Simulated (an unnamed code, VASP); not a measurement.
## AlH3 in VASP and in the unnamed code

```
Al H
1.0
     2.87801    0.00000    0.00000
     0.00000    2.87801    0.00000
     0.00000    0.00000    2.87801
Al H
1 3
Direct
  0.00000 0.00000 0.00000
  0.00000 0.50000 0.50000
  0.50000 0.00000 0.50000
  0.50000 0.50000 0.00000
```

Alike in both runs: functional PBE; k mesh 6 × 6 × 6; occupations gaussian, width 0.1 eV; no spin polarisation.

The unnamed code relaxed the structure, and its values are those at the end. VASP's run is a single point on that final structure, the one shown.

|  | VASP | unnamed code |
| --- | --- | --- |
| version | VASP 6.6.1 | unnamed code |
| potentials or method | VASP PAW PBE potentials, release 64 (Al, H) | scalar-relativistic, plane waves, PAW |
| plane-wave cutoff (eV) | 520 | 420 |
| valence electrons in the cell | 6 | 6 |

The unnamed code gave:

| Item | Value |
| --- | --- |
| gap on the k mesh at the Fermi level (eV) | none |
| pressure (GPa) | 0.1 |

Task: Estimate VASP's values.

Result: gap on the k mesh at the Fermi level (eV): none; pressure (GPa): -0.1.

A gap of «none» marks a metal or a gap that the smearing closes.

Caveats: the k mesh is coarse (spacing up to 0.36 Å⁻¹), so the values aren't converged.

Run times:

- unnamed code: 2.3 s of wall time on 1 thread of an Intel Xeon 6975P-C (Granite Rapids), started by `dft run input.yaml --threads 1 --pin off --max-ram 2560MiB --backend cpu --events-out ev --progress --plain --runs-dir out`.

Each run was timed once on a shared host, so it is rough. The unnamed code's time covers its whole relaxation, of 7 steps. The unnamed code was a development build. These times show the scale of the cost.
